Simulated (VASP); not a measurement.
**TePd: relaxation of cell and atoms with r2SCAN+D4**

TePd:

```xyz
2
Lattice="4.0348 0.0000 0.0000 -2.0174 3.4942 0.0000 0.0000 0.0000 3.9377" Properties=species:S:1:pos:R:3 pbc="T T T"
Pd    0.0000    0.0000    0.0000
Te    2.0174    1.1647    1.9689
```

Measurements of this composition are mostly on another form, of space group No. 194.

```
Program                : VASP 6.6.1
Task                   : relaxation of cell and atoms
Functional             : r2SCAN
Dispersion             : D4
Potentials or basis    : VASP PAW PBE potentials, release 64 (Pd, Te)
Cutoff                 : 600 eV
k mesh                 : 8 × 8 × 7
Occupations            : gaussian, width 0.05 eV
Spin                   : no spin polarisation
Further INCAR settings : ALGO = Normal; EDIFF = 1e-06; IBRION = 2; EDIFFG = -0.005; NSW = 60; ISIF = 3
```

| Property | Result |
| --- | --- |
| Relaxed volume | 22.35 Å³/atom |
| Relaxed cell | a = 4.053 Å, b = 4.053 Å, c = 3.143 Å, α = 90.00°, β = 90.00°, γ = 120.00° |
| Space group after relaxing (to 0.05 Å) | P-6m2 (No. 187) |
| Energy gained by relaxing | 339.6 meV/atom |
| Ionic steps | 17 |
| Pressure after relaxing | 0.0 GPa |
| Band gap on the k mesh | none (metal or under the smearing width) |
| Dispersion energy per atom | -0.175 eV |

Step by step:
```
step  energy change (eV)  largest force (eV/Å)  pressure (GPa)  volume (Å³)
   1              0.0000                0.0000          -13.10        55.52
   2             -0.4127                0.0000           15.48        39.18
   3             -0.6060                0.0000           -0.46        44.04
   4             -0.6069                0.0000            0.16        43.77
   5             -0.6067                0.0000            0.68        43.55
   6             -0.6205                0.0000            0.74        43.65
   7             -0.6381                0.0000            0.91        43.80
   8             -0.6717                0.0000            1.46        43.91
   9             -0.4096                0.0000            8.29        43.33
  10             -0.6738                0.0000            1.63        43.90
  11             -0.6745                0.0000            1.91        43.89
  12             -0.6681                0.0000           -2.51        46.05
  13             -0.6792                0.0000            0.04        44.72
  14             -0.6792                0.0000            0.06        44.71
  15             -0.6792                0.0000            0.05        44.71
  16             -0.6792                0.0000            0.05        44.71
  17             -0.6792                0.0000            0.00        44.71
```

Final structure:
```
Pd Te
1.0
     4.05279    0.00000    0.00000
    -2.02640    3.50982    0.00000
     0.00000    0.00000    3.14284
Pd Te
1 1
Direct
  0.00000 0.00000 0.00000
  0.66667 0.33333 0.50000
```

Levels at points of the mesh, in eV from the Fermi level:
```csv
k point,band 5,band 6,band 7,band 8,band 9,band 10,band 11,band 12
"(0.00, 0.00, 0.00)",-2.49,-2.49,0.45,0.45,1.38,2.34,5.69,5.69
"(0.50, 0.00, 0.00)",-3.10,-2.56,-2.53,-1.99,3.26,3.46,8.07,10.36
```

Run time: 17 min on 1 thread of Intel(R) Xeon(R) Platinum 8259CL CPU @ 2.50GHz (Skylake/Cascade Lake) (shared host), peak memory 0.22 GiB.

Caveat: the volume moved by over 15 % at a fixed basis, so the end points are rough; the PAW data sets were made with another functional, which shifts forces and pressure a little; pairwise dispersion overbinds metals, which lowers pressure and volume. Spin-orbit coupling is left out, which matters for the levels of Te.
